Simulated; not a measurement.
A plane-wave run on CoBr2

input.yaml

```yaml
crystal:
  lattice:
    - [3.708865, 0.0, 0.0]
    - [-1.854433, 3.211976, 0.0]
    - [0.0, 0.0, 6.118636]
  atoms:
    - { symbol: Co, position: [0.0, 0.0, 0.0] }
    - { symbol: Br, position: [0.33333, 0.66667, 0.25] }
    - { symbol: Br, position: [0.66667, 0.33333, 0.75] }
  symmetry: { tolerance: 0.0003 }
kpoints:
  mp_grid: { grid: [10, 10, 6], shift: [0, 0, 0] }
  band_path:
    path:
      - [0.0, 0.0, 0.0]
      - [0.5, 0.0, 0.0]
      - [0.33333333, 0.33333333, 0.0]
      - [0.0, 0.0, 0.0]
      - [0.0, 0.0, 0.5]
      - [0.5, 0.0, 0.5]
      - [0.33333333, 0.33333333, 0.5]
      - [0.0, 0.0, 0.5]
      - [0.5, 0.0, 0.5]
      - [0.5, 0.0, 0.0]
      - [0.33333333, 0.33333333, 0.5]
    npoints: 14
magnetization:
  spin_polarized: false
scf:
  occupations: { method: fermi_dirac, width: 0.0138 }
  lower_state_search: "off"
  max_iter: 200
hamiltonian:
  pseudopotentials: { kind: paw }
  xc: pbe
basis:
  ecutwfc: 420
  fft_grid_basis: typed
output:
  forces: true
  stress: true
  eigenvalues: true
  bader: true
  populations: true
  elf: true
  write_potential: true
  volumetric_format: npy
  dos:
    e_range: [-12, 8]
    de: 0.05
    projected: { site_lists: { Br: [Br], Co: [Co] } }
checkpoint:
  read: saved_state
```

Run as

```sh
dft run input.yaml --threads 1 --pin off --max-ram 2560MiB --backend cpu --events-out ev --progress --plain --runs-dir out
```

The run starts from an earlier solution of this cell. 

Parts of the output:

```
SCF iter   1: F=—  Δρ=1.66e-3  dr2=1.42e-3
SCF iter   2: F=—  Δρ=1.83e-3  dr2=8.95e-4
SCF iter   3: F=—  Δρ=7.15e-4  dr2=3.68e-4
SCF iter   4: F=—  Δρ=3.64e-4  dr2=1.19e-4
SCF iter   5: F=—  Δρ=2.16e-4  dr2=2.25e-5
SCF iter   6: F=—  Δρ=3.50e-5  dr2=6.09e-7
SCF iter   7: F=—  Δρ=2.14e-5  dr2=2.94e-7
SCF iter   8: F=-10692.5720 eV  Δρ=2.44e-6  dr2=2.78e-9
Free energy (F): -10692.5720 eV
Harris-Foulkes:  -10692.5720 eV  (|F-HF|=1.35e-8)
Internal energy: -10692.5680 eV  (E = F + TS)
E sigma→0 (E₀):  -10692.5700 eV
Entropy (-TS):   -0.0040 eV (-1.317 meV/atom)
Fermi energy:    6.2068 eV
--- Per-component energies (eV) ---
  E_band       = -456.6050
  E_kinetic    = 709.0880
  E_local      = -5347.1241  (includes V_loc(G=0)·N_el)
  E_nonlocal   = 606.4200
  E_hartree    = 2249.7253
  E_xc         = -681.4057
  E_vxc        = -403.7461  (∫ρ·V_xc dr)
  E_paw        = -6014.1257  (= ΣΔE_a)
  E_vpaw       = -520.6915  (= ΣTr[D̂ρ^β])
  E_aug_tail   = 0.0000  (compensation charges beyond the density's cutoff)
  E_ewald      = -2215.1460
  E_smearing   = -0.0040  (= −TS)
--- Forces (eV/Å), atoms counted from 1 ---
  atom   1  Co     0.0000     0.0000     0.0000
  atom   2  Br     0.0000     0.0000    -1.4178
  atom   3  Br     0.0000     0.0000     1.4178
--- Stress (GPa, compression-positive) ---
       -5.9007       0.0000       0.0000
        0.0000      -5.9007       0.0000
        0.0000       0.0000      -8.0022
  P = ⅓ Tr σ = -6.6012 GPa (-66.012 kbar)
--- Löwdin populations: 3 sites ---
  site symbol       q [e]
     0     Co     16.3855
     1     Br      7.2185
     2     Br      7.2185
  spilling = 0.0057 (of n_electrons = 31.0000)
--- Bader charges: 3 sites ---
  site symbol  charge [e]  shift [e]
     0     Co      0.7460     0.0072
     1     Br     -0.3730     0.0036
     2     Br     -0.3730     0.0036
```

Origin: a known structure type with other elements, at an estimated volume, so it need not be a known compound. Caveats: no spin polarisation, so a magnetic state may lie lower.

How long did it run, and on what?

Cost: 28 s on 1 thread of Arm Neoverse V2, with other jobs on the host, peak memory 0.46 GiB (start from a saved density).
